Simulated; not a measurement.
## Relaxing Ag₃Sb

Method: DFT PBE, scalar-relativistic, plane waves, PAW. Cutoff 420 eV, Γ-centred k mesh, Gaussian smearing, no spin polarisation in the final step.

The start puts Ag₃Sb on the ReO3 structure type (Pm-3m, No. 221), with Sb in place of Re, Ag in place of O, at a guessed volume.

```yaml
crystal:
  lattice:
    - [4.52350, 0.00000, 0.00000]
    - [0.00000, 4.52350, 0.00000]
    - [0.00000, 0.00000, 4.52350]
  atoms:
    - { symbol: Ag, position: [0.50000, 0.00000, 0.00000] }
    - { symbol: Ag, position: [0.00000, 0.50000, 0.00000] }
    - { symbol: Ag, position: [0.00000, 0.00000, 0.50000] }
    - { symbol: Sb, position: [0.00000, 0.00000, 0.00000] }
```

Cell and atoms relax at zero pressure; the relaxation can't lower the symmetry of the start. After a coarse first stage the cell is made exact in the group found at 0.06 Å.

The zero of energy is the elements' standard structures at the same level; no fitted shifts are applied.

(1) Which crystal results?

(2) What are its volume, energy, density and gap?

Results:

(1) It keeps Pm-3m (No. 221). The result has the ReO3 structure. Conventional cell: a = 5.337 Å. Ag has 2 Sb at 2.67 Å; Sb is coordinated by 6 Ag at 2.67 Å.

```cif
data_structure
_symmetry_space_group_name_H-M 'Pm-3m'
_symmetry_Int_Tables_number 221
_cell_length_a 5.3366
_cell_length_b 5.3366
_cell_length_c 5.3366
_cell_angle_alpha 90.000
_cell_angle_beta 90.000
_cell_angle_gamma 90.000
_cell_volume 151.98
loop_
_atom_site_label
_atom_site_type_symbol
_atom_site_symmetry_multiplicity
_atom_site_Wyckoff_symbol
_atom_site_fract_x
_atom_site_fract_y
_atom_site_fract_z
_atom_site_occupancy
Ag1 Ag 3 d 0.50000 0.00000 0.00000 1
Sb1 Sb 1 a 0.00000 0.00000 0.00000 1
```

(2) The volume per atom is 37.99 Å³ and the density is 4.87 g/cm³. The energy over the elements is 0.355 eV/atom. The gap on the 6×6×6 mesh is 1.55 eV.

The final run used a 6×6×6 mesh on its 4-atom cell and 0.02 eV smearing. Spin–orbit coupling is left out. A structure relaxed within its symmetry needn't be a true minimum.

Cost: 3 runs of about 0.97 core-minutes in all, on Arm Neoverse V1 (shared hosts).